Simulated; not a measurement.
**Polymorphs of TiGa3Se2**

Method: DFT PBE, scalar-relativistic, plane waves, PAW. All cells share a 420 eV cutoff and Γ-centred k meshes spaced at most about 0.3 Å⁻¹ (about 0.25 or finer for metals, 2π included). Cells run with spin keep no moment; the others have no spin polarisation.

Energies over the elements count from the elements' standard structures at the same level, with no fitted energy shifts.

All energies are static (0 K, no zero-point motion). Larger cells and other orderings weren't all tried, so the list isn't exhaustive. In P-3m1 an odd number of electrons in the primitive cell allows no gap without spin; a larger cell or a magnetic state could open one. A magnetic state wasn't ruled out in cells without spin, among them P-3m1. The reference form of Se is held partly by dispersion forces, which this level lacks.

Invented guesses were relaxed alike, and ends that match in structure were merged. ΔE counts from the first row. Coordination counts Se atoms around Ga and Ti (those within 1.25 times the shortest such distance or 1.15 times the sum of covalent radii, 1.27 where that leaves under three; the shortest distance is added where it exceeds 1.18 times the sum of covalent radii; a slash parts the counts of unlike sites). The ends were matched against large subsets of the Crystallography Open Database and the Materials Project, so a missing match doesn't prove that a structure is unreported.

```csv
#,reached from,type and space group,atoms,Å³/atom,coordination,ΔE (meV/atom),gap on mesh (eV),in databases
1,"a relaxed cell, shaken at random and relaxed again",P2_1/m (No. 11),12,21.4,"Ti 6, Ga 1/3 from 4.0 Å",0,0.00,no match
2,Ba2H3Br type (P-3m1),P-3m1 (No. 164),6,20.7,"Ti 6, Ga 3 from 3.0 Å/6 from 4.6 Å",57,0.00,no match
3,TlAg3Te2 type (Cmmm),Cmmm (No. 65),6,20.8,"Ti 4, Ga 4 from 2.9 Å/4 from 3.0 Å",215,0.00,no match
```

The lowest: Space group P2_1/m (No. 11), monoclinic, a = 6.195 Å, b = 3.652 Å, c = 11.676 Å, β = 103.6°. Ti has 6 Se at 2.57–2.60 Å and 6 Ti at 3.54–3.65 Å; around Ga on its first site lie 3 Ga at 2.66–2.67 Å, 1 Se at 2.70 Å and 2 Ga at 2.86 Å; around Ga on its second site lie 4 Ga at 2.66–2.69 Å and 1 Se at 2.67 Å; Ga on its third site has 3 Ga at 2.67–2.69 Å and 4 Ga at 2.86–2.94 Å; Se on its first site has 3 Ti at 2.58 Å and 1 Ga at 2.70 Å; 1 more site not described. Its energy over the elements is −0.53 eV/atom. It lies below the elements, which doesn't yet make it stable against other compounds or structures. An observed structure of this formula, if there is one, may be missing.

```xyz
12
Lattice="6.1948 0.0000 0.0000 0.0000 3.6516 0.0000 -2.7385 0.0000 11.3505" Properties=species:S:1:pos:R:3 pbc="T T T"
Ti    3.3068    2.7387    5.7127
Ti    0.1495    0.9129    5.6378
Ga    4.6512    2.7387    1.5059
Ga    2.7126    0.9129    1.5558
Ga   -1.1949    0.9129    9.8446
Ga    0.7437    2.7387    9.7948
Ga    0.9720    2.7387    0.6154
Ga    2.4842    0.9129   10.7351
Se    4.3189    0.9129    7.2307
Se    1.1840    2.7387    7.1655
Se   -0.8626    2.7387    4.1198
Se    2.2723    0.9129    4.1850
```

The second: Space group P-3m1 (No. 164), trigonal, a = 3.542 Å, c = 11.407 Å. Around Ti lie 6 Se at 2.59 Å and 6 Ti at 3.54 Å; Ga on a site of symmetry 3m has 3 Ga at 2.77 Å, 3 Se at 3.04 Å and 6 Ga at 3.54 Å; Ga on a site of symmetry -3m has 6 Ga at 2.77 Å; Se has 3 Ti at 2.59 Å and 3 Ga at 3.04 Å. Counting Se atoms around Ga and Ti, the first has Ti 6, Ga 1/3 from 4.0 Å and the second has Ti 6, Ga 3 from 3.0 Å/6 from 4.6 Å. Cells relaxed within their symmetry can be saddle points.

```cif
data_structure
_symmetry_space_group_name_H-M 'P-3m1'
_symmetry_Int_Tables_number 164
_cell_length_a 3.5422
_cell_length_b 3.5422
_cell_length_c 11.4071
_cell_angle_alpha 90.000
_cell_angle_beta 90.000
_cell_angle_gamma 120.000
_cell_volume 123.95
loop_
_atom_site_label
_atom_site_type_symbol
_atom_site_symmetry_multiplicity
_atom_site_Wyckoff_symbol
_atom_site_fract_x
_atom_site_fract_y
_atom_site_fract_z
_atom_site_occupancy
Ti1 Ti 1 b 0.00000 0.00000 0.50000 1
Ga1 Ga 2 d 0.33333 0.66667 0.16336 1
Ga2 Ga 1 a 0.00000 0.00000 0.00000 1
Se1 Se 2 d 0.33333 0.66667 0.63943 1
```

Some candidate types were left out of the draw beforehand, so a known form may be missing.
